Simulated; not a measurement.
## YbCo₂Ge₂, a known structure type with other elements, at an estimated volume

```
Ge Co Yb
1.0
     0.00000    4.14477    0.00000
     4.14477    0.00000    0.00000
     2.07239    2.07239   -4.81388
Ge Co Yb
2 2 1
Direct
  0.37500 0.37500 0.25000
  0.62500 0.62500 0.75000
  0.75000 0.25000 0.50000
  0.25000 0.75000 0.50000
  0.00000 0.00000 0.00000
```

Level: PBE, no spin polarisation; 420 eV; 6×6×6 Γ-centred mesh; fermi-dirac occupations (width 0.0137 eV); the program, fixed geometry.

Problem. Where is the largest force?

Solution. The largest is on Ge1 (and as large on other atoms): 1.39 eV/Å, components (0.00, 0.00, -1.39). It makes 60° with the line to a nearest neighbour, Co4 at 2.40 Å.

Problem. What does the stress say?

Solution. The pressure is -4.6 GPa (compression positive), so with the atoms held at these fractions the cell would first shrink; the forces are large, so a full relaxation may end otherwise. The principal stresses -9.0, -9.0, 4.4 GPa differ, so its shape would change too.

Problem. Describe some of the short contacts.

Solution. Ge–Co at 2.40 Å: least valence density 0.43 e/Å³ and ELF 0.39 there. Ge–Ge at 2.41 Å: least valence density 0.49 e/Å³ and ELF 0.62 there. Yb–Ge at 3.17 Å: least valence density 0.14 e/Å³ and ELF 0.12 there. These are pseudo-fields; inside the PAW spheres they differ from the all-electron ones.

Problem. Is there a gap?

Solution. It is a metal, with about 11 states/eV a cell as the mean within 0.25 eV of the Fermi level, mostly Yb f (65 %) and Co d (24 %).

Problem. Is it stable against the elements?

Solution. -0.45 eV an atom against the elements' usual phases (free molecules for gases, crystals otherwise, with no correction for O₂ or N₂), so it is bound against them; other compounds may still compete. Relaxing would lower it.

Origin: a known structure type with other elements, at an estimated volume, so it need not be a known compound. Caveats: no spin polarisation, so a magnetic state may lie lower; f levels without a U or exact exchange are poorly placed.

Cost: the run behind this (5 atoms in its input) took 65 s of wall time on one thread (processor not recorded). The program was a development build.
